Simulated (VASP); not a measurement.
Runs of VASP 6.6.1 on OC3ClH7. The cell holds a molecule in a box, 12 atoms: a = 15.189 Å, b = 15.689 Å, c = 16.189 Å, α = 90.00°, β = 90.00°, γ = 90.00°. 

```tsv
level	potentials or basis	gap on the mesh (eV)	largest force (eV/Å)
rev-vdW-DF2	VASP PAW PBE potentials, release 64 (O, C, Cl, H)	(b)	0.11
RPBE	VASP PAW PBE potentials, release 64 (O, C, Cl, H)	5.52	0.32
LDA	VASP PAW LDA potentials, release 64 (O, C, Cl, H)	(c)	0.74
optB86b-vdW	VASP PAW PBE potentials, release 64 (O, C, Cl, H)	5.44	(a)
PBEsol	VASP PAW PBE potentials, release 64 (O, C, Cl, H)	5.63	0.37
RPBE+D3(BJ)	VASP PAW PBE potentials, release 64 (O, C, Cl, H)	5.52	0.24
```

Alike in all rows: task single point; no spin polarisation; cell as given; k mesh 1 × 1 × 1; cutoff (eV) 400; smearing gaussian 0.01 eV.

Q: Fill in the values left out.

A: (a) 0.10; (b) 5.47; (c) 5.61.

Caveats: the PAW data sets were made with another functional, which shifts forces and pressure a little (some runs).

Runs at the PBE level aren't shown here.

Time and hardware: 6 timed runs behind this (inputs of 12 atoms) took 52 s to 13 min of wall time each (median 86 s), on 4 MPI ranks of Intel Xeon 6975P-C (Granite Rapids). For example: LDA single point, 52 s; optB86b-vdW single point, 13 min. Each time covers all that its run computed. The hosts were shared with other jobs.
